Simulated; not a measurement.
An input:

```yaml
crystal:
  lattice:
    - [2.3324620846, 0.0, 0.0]
    - [0.0, 2.3324620846, 0.0]
    - [0.0, 0.0, 2.3324620846]
  atoms:
    - { symbol: Mn, position: [0.0, 0.0, 0.0] }
hamiltonian:
  xc: lda
  pseudopotentials:
    kind: paw
    paw:
      Mn: "pseudopotentials/Mn.paw"
basis:
  ecutwfc: 420
  fft_grid_basis: typed
kpoints:
  mp_grid: { grid: [13, 13, 13], shift: [0, 0, 0] }
magnetization:
  spin_polarized: false
scf:
  occupations: { method: fermi_dirac, width: 0.1 }
relax:
  max_steps: 60
  f_tol: 0.01
  cell: {}
```

Terminal output

```
Warning: the record states the generating functional pbe (its physics header spells it `PBE`), which answers neither for hamiltonian.xc's functional nor for the lda family's — results may be inconsistent (PPs are generated against a specific XC)
Engine: dft, aarch64-unknown-linux-gnu
Pseudopotentials: kind: paw
Pseudopotential: Mn, paw, valence charge 15, recommended cutoff 420 eV (normal) 
Functional definition: SPW92
  exchange = slater_x
  correlation = pw_c
Crystal: 1 atoms, lattice volume = 12.689 Å³
Basis set: ecut = 420 eV, 251 PW (Γ)
Bands: 12, of which v1, the nominal top of the filled ones, is band 8 counted from 1 (7 counted from 0)
Symmetry: 48 space group operations
Space group: Pm-3m (ITA 221), of the structure as read, at distance tolerance 2.3e-5 Å
k-points: 84 of 2197
Non-local potential: Mn, projectors of the file, l = 0: 3, l = 1: 2, l = 2: 3, l = 3: 1
PAW form: soft (Blöchl's): semilocal exchange-correlation on the pseudo side does not see the compensation charge
PAW frozen core: Mn, regenerated for the run's functional, and the local potential with it (the file was generated under x = pbe(κ = 0.804, μ = 0.2195149727645171), c = pbe(β = 0.06672455060314922))
PAW one-centre angular grid: Mn, 590 points (default); XC on 64 Gauss nodes
Initial density: superposition of atomic densities (neutral atoms: chi_scale 0, normalization atom), corrected by the library's trained network
Initial wavefunctions: pseudopotential atomic-orbital guess
Functional: x = slater, c = lda
SCF iter   1: F=—  HF=-3840.285050 eV  |F-HF|=—  |Δ(HF+E_count)|=         —  Δρ=1.25e-2  dr2=8.84e-3  ethr=1.77e-3  ⟨swp⟩=4.0  Hψ=4798  notcnv=0
SCF iter   2: F=—  HF=-3840.283033 eV  |F-HF|=—  |Δ(HF+E_count)|=   2.02e-3  Δρ=4.90e-3  dr2=1.25e-3  ethr=5.89e-5  ⟨swp⟩=2.0  Hψ=1882  notcnv=0
SCF iter   3: F=—  HF=-3840.282737 eV  |F-HF|=—  |Δ(HF+E_count)|=   2.96e-4  Δρ=5.71e-4  dr2=1.83e-5  ethr=8.35e-6  ⟨swp⟩=2.4  Hψ=1569  notcnv=0
SCF iter   4: F=—  HF=-3840.282727 eV  |F-HF|=—  |Δ(HF+E_count)|=   1.02e-5  Δρ=7.36e-5  dr2=4.29e-7  ethr=1.22e-7  ⟨swp⟩=2.2  Hψ=1585  notcnv=0
iter 5 did not close the SCF: its close was put off for the readings that it lacked (scf_convergence_deferred on its scf_iter line)
SCF iter   5: F=-3840.282727 eV  HF=-3840.282727 eV  |F-HF|=1.21e-9  |Δ(HF+E_count)|=   3.75e-8  Δρ=2.86e-6  dr2=3.39e-10  ethr=2.86e-9  ⟨swp⟩=2.1  Hψ=1290  notcnv=0
SCF iter   6: F=-3840.282727 eV  HF=-3840.282727 eV  |F-HF|=1.09e-11  |Δ(HF+E_count)|=  2.79e-10  Δρ=2.92e-7  dr2=4.41e-12  ethr=2.26e-12  ⟨swp⟩=1.3  Hψ=3136  notcnv=0
SCF 1 converged in 6 iterations: F = -3840.282727 eV  dr2 = 4.41e-12
relax step   1: F+E_penalty+E_count = -3840.28272701 eV  Δ(F+E_penalty+E_count) = +0.000e0 eV  max|allowed force component| = 0.000e0 eV/Å  Δτ_max = 0.0000 Å  P = -25.488 GPa  Ω = 12.689 Å³  (6 SCF iters, dr2 threshold 1.00e-7 eV, accepted)
...
relax step   5: F+E_penalty+E_count = -3840.42707058 eV  Δ(F+E_penalty+E_count) = -1.379e-5 eV  max|allowed force component| = 0.000e0 eV/Å  Δτ_max = 0.0000 Å  P = -0.005 GPa  Ω = 11.086 Å³  energy of the carried Pulay correction = +6.511e-4 eV  (3 SCF iters, dr2 threshold 1.00e-7 eV, accepted)
Initial wavefunctions: pseudopotential atomic-orbital guess (no wavefunctions were taken with the density)
iter 1 solved again at ethr=4.41e-9 eV; its pass at ethr=3.10e-3 eV (dr2=6.62e-7 eV) is discarded
SCF iter   1: F=—  HF=-3840.426681 eV  |F-HF|=—  |Δ(HF+E_count)|=         —  Δρ=1.18e-4  dr2=4.33e-7  ethr=4.41e-9  ⟨swp⟩=3.0  Hψ=7856  notcnv=0
SCF iter   2: F=—  HF=-3840.426682 eV  |F-HF|=—  |Δ(HF+E_count)|=   5.42e-7  Δρ=9.79e-5  dr2=4.87e-7  ethr=2.89e-9  ⟨swp⟩=2.9  Hψ=1637  notcnv=0
SCF iter   3: F=—  HF=-3840.426682 eV  |F-HF|=—  |Δ(HF+E_count)|=   6.45e-7  Δρ=1.51e-4  dr2=1.64e-6  ethr=2.89e-9  ⟨swp⟩=2.1  Hψ=1593  notcnv=0
SCF iter   4: F=—  HF=-3840.426682 eV  |F-HF|=—  |Δ(HF+E_count)|=   4.60e-7  Δρ=2.72e-6  dr2=3.11e-10  ethr=2.89e-9  ⟨swp⟩=2.0  Hψ=1579  notcnv=0
SCF iter   5: F=—  HF=-3840.426682 eV  |F-HF|=—  |Δ(HF+E_count)|=  1.55e-10  Δρ=6.04e-7  dr2=1.28e-11  ethr=2.07e-12  ⟨swp⟩=2.0  Hψ=1641  notcnv=0
SCF iter   6: F=-3840.426682 eV  HF=-3840.426682 eV  |F-HF|=1.82e-12  |Δ(HF+E_count)|=  9.09e-13  Δρ=2.27e-8  dr2=2.64e-14  ethr=1.00e-12  ⟨swp⟩=4.7  Hψ=3516  notcnv=0
SCF 6 converged in 6 iterations: F = -3840.426682 eV  dr2 = 2.64e-14
relax step   6: F+E_penalty+E_count = -3840.42668202 eV  Δ(F+E_penalty+E_count) = +3.886e-4 eV  max|allowed force component| = 0.000e0 eV/Å  Δτ_max = 0.0000 Å  P = -0.039 GPa  Ω = 11.086 Å³  stress off target by 3.85e-2 GPa  SCF on the basis re-selected at this cell (its energy is not comparable with the rows above)  (6 SCF iters)
basis re-selected at this cell: Δ(F+E_penalty+E_count) = +3.886e-4 eV, ΔP = -0.033 GPa vs the last step (what re-selecting the basis moved, of the pressure what is left beyond the Pulay correction that the steps carried, after the strain that the cell walked since its last selection, with what the two solves' SCF thresholds leave and, on support functions, any second-order correction that the steps lacked; it is no measure of the basis error at this ecutwfc). The dense FFT grid was sized anew with the basis: this SCF ran on 15×15×15 points, the steps before it on 16×16×16, so part of this shift can come from that change (see relax.cell in the input reference). This SCF's stress stands 3.85e-2 GPa from its target on what of the cell is left free (relax.cell.stress_tol is 5.00e-2 GPa) and its largest allowed force component is 0.00e0 eV/Å (relax.f_tol is 1.00e-2 eV/Å): within both
SCF converged after 6 iterations
Free energy (F): -3840.426682 eV
Harris-Foulkes:  -3840.426682 eV  (|F-HF|=1.82e-12)
Internal energy: -3840.371211 eV  (E = F + TS)
E sigma→0 (E₀):  -3840.398946 eV
Entropy (-TS):   -0.055471 eV (-55.471 meV/atom)
Fermi energy:    19.544286 eV
--- Per-component energies (eV) ---
  E_band       = -168.242781
  E_kinetic    = 312.251199
  E_local      = -1679.992117  (includes V_loc(G=0)·N_el)
  E_nonlocal   = 244.559300
  E_hartree    = 700.649976
  E_xc         = -115.203362
  E_vxc        = -148.300228  (∫ρ·V_xc dr)
  E_paw        = -1241.695888  (= ΣΔE_a)
  E_vpaw       = -298.060884  (= ΣTr[D̂ρ^β])
  E_aug_tail   = -0.000010  (compensation charges beyond the density's cutoff)
  E_ewald      = -2061.324260
  E_core_change = 0.383953  (= ΣΔE_core)
  E_smearing   = -0.055471  (= −TS)
  E_closure    = 0.000000  (closes the sum)
  Σ components = -3840.426682   (vs F -3840.426682, Δ=0.00e0)
--- Forces (eV/Å), atoms counted from 1 ---
  atom   1  Mn     0.00000000     0.00000000    -0.00000000
  max |Σ_I F_I| component: 1.13e-32 eV/Å
--- Stress (GPa, compression-positive) ---
       -0.038511       0.000000      -0.000000
        0.000000      -0.038511      -0.000000
       -0.000000      -0.000000      -0.038511
  P = ⅓ Tr σ = -0.0385 GPa (-0.385 kbar)
--- Relaxed structure (5 steps of the walk, 5 accepted, 1 SCFs on fresh bases) ---
  F+E_penalty+E_count = -3840.42668202 eV   max|allowed force component| = 0.000e0 eV/Å   (the final SCF, on the basis selected at the relaxed cell)
  cell:  # Å, volume = 11.0864 Å³
    - [2.229784437060955, -7.723781547802978e-34, 2.547844822262281e-34]
    - [-2.587968362770348e-34, 2.229784437060955, 0.0]
    - [7.68365800729491e-34, 0.0, 2.229784437060955]
  atoms:
    - { symbol: Mn, position: [0.0, 0.0, 0.0] }
```

Command:

```sh
dft run input.yaml --threads 2 --pin off --max-ram 5120MiB --backend cpu --events-out ev --progress --plain --runs-dir out
```

On 2 threads of Arm Neoverse V2 (shared host) this took about 2.2 s of wall time and 3.9 s of CPU time.
